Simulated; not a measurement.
**Calculated quadrupolar parameters for Ti2O3**

The cell is an entry of the Crystallography Open Database (COD), its atoms then relaxed with PBE in this cell.

Space group R-3c:H (No. 167); a = 5.1490, c = 13.6420 Å, γ = 120.00°.

```
site  Wyckoff  site symmetry       x       y       z
  Ti      12c             3.  0.0000  0.0000  0.3461
   O      18e             .2  0.6462  0.6667  0.9167
```

One atom of each set is listed; the run and its k-mesh use a cell of 10 atoms with edges of 5.43, 5.43, 5.43 Å.

Computed with an electronic-structure code: DFT, LDA, plane waves and PAW, scalar-relativistic, collinear spin, 420 eV cutoff, Γ-centred 9×9×9 k-points, Fermi–Dirac smearing 0.05 eV. Start moments as typed (μB): 1 on each Ti, none on the rest.

Conventions: |V_zz| ≥ |V_yy| ≥ |V_xx|, η = (V_xx − V_yy)/V_zz, C_Q = eQV_zz/h.

49Ti: I = 7/2, Q = 247.0 mb; ¹⁷O: I = 5/2, Q = -25.58 mb. Quadrupole moments are those of Pyykkö's year-2017 table.

Q: Give the quadrupolar parameters of the distinct sites.

A: 

| site | atoms | first shell | V_xx, V_yy, V_zz (10²¹ V/m²) | η | C_Q (MHz) |
| --- | --- | --- | --- | --- | --- |
| Ti | 4 | 6 O at 2.02–2.08 Å | 0.87, 0.87, -1.73 | 0.00 | -10.3 |
| O | 6 | 4 Ti at 2.02–2.08 Å | 1.17, 1.43, -2.59 | 0.10 | 1.60 |

An axis of threefold or higher order runs through Ti, so V_zz lies along it and η is zero.

At this cell the LDA pressure is -13 GPa, so with LDA the cell would shrink if it were relaxed. With no gap above 0.1 eV, as in a metal, the gradients converge slowly in k; expect changes of a tenth or more on a denser mesh. Semilocal functionals can leave a metal where correlation in the d or f shell opens a gap in the real compound, and that would change the values at and beside Ti. The start moments die out, and the run ends without spin.

Timing: the run behind this (10 atoms in its input) took 24 s on 4 threads of Intel Xeon Platinum 8259CL (Skylake/Cascade Lake), with a peak memory of 1 GiB. Launch command: `dft run input.yaml --threads 4 --pin off --max-ram 8192MiB --backend cpu --events-out ev --progress --plain --runs-dir out`. The host was shared, and the program was a development build.
